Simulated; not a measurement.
Method: DFT PBE, scalar-relativistic, plane waves, PAW. Cutoff 420 eV, Γ-centred meshes of about 0.25 Å⁻¹ or finer for metals and 0.3 Å⁻¹ for insulators (2π included), Gaussian smearing. No spin polarisation.

This relaxed MgGe₅N cell comes from a structure search over trial cells.

```
Mg Ge N
1.0
     3.85106    0.00000    0.00000
    -1.92553    3.33512    0.00000
     0.00000    0.00000   10.08145
Mg Ge N
1 5 1
Direct
  0.00000 0.00000 0.00000
  0.33333 0.66667 0.79466
  0.33333 0.66667 0.20534
  0.66667 0.33333 0.32801
  0.66667 0.33333 0.67199
  0.00000 0.00000 0.50000
  0.33333 0.66667 0.00000
```

Question: Is this structure dynamically stable?

Answer: As far as tested, yes. The phonons on a 2×2×1 q mesh of the computed 7-atom cell show no imaginary mode. (Phonon run: 12×12×4 k mesh, Gaussian smearing of 0.10 eV.) After random moves of the atoms it relaxes back. The optical modes at Γ run from 49 to 344 cm⁻¹, and the highest mode on the mesh lies at 351 cm⁻¹. Mg is surrounded by 3 N at 2.22 Å; around Ge on a site of symmetry 3m lie 1 N at 2.07 Å and 3 Ge at 2.54 Å; Ge on a second site of symmetry 3m is surrounded by 3 Ge at 2.54 Å and 3 Ge at 2.82 Å; N has 2 Ge at 2.07 Å and 3 Mg at 2.22 Å; 1 more site not described.

Phonons of metals hang on the k mesh and the smearing.

Wall times, where recorded: PBE cell relaxation (7 atoms), 4.2 min on one thread; PBE phonon run, 21 min on 3 threads. They ran on Arm Neoverse V1. Launch command of the longer: `dft run input.yaml --threads 3 --pin off --max-ram 7680MiB --backend cpu --events-out ev --progress --plain --runs-dir out`. Each time covers all that its run computed. The hosts were shared, and the program was a development build.
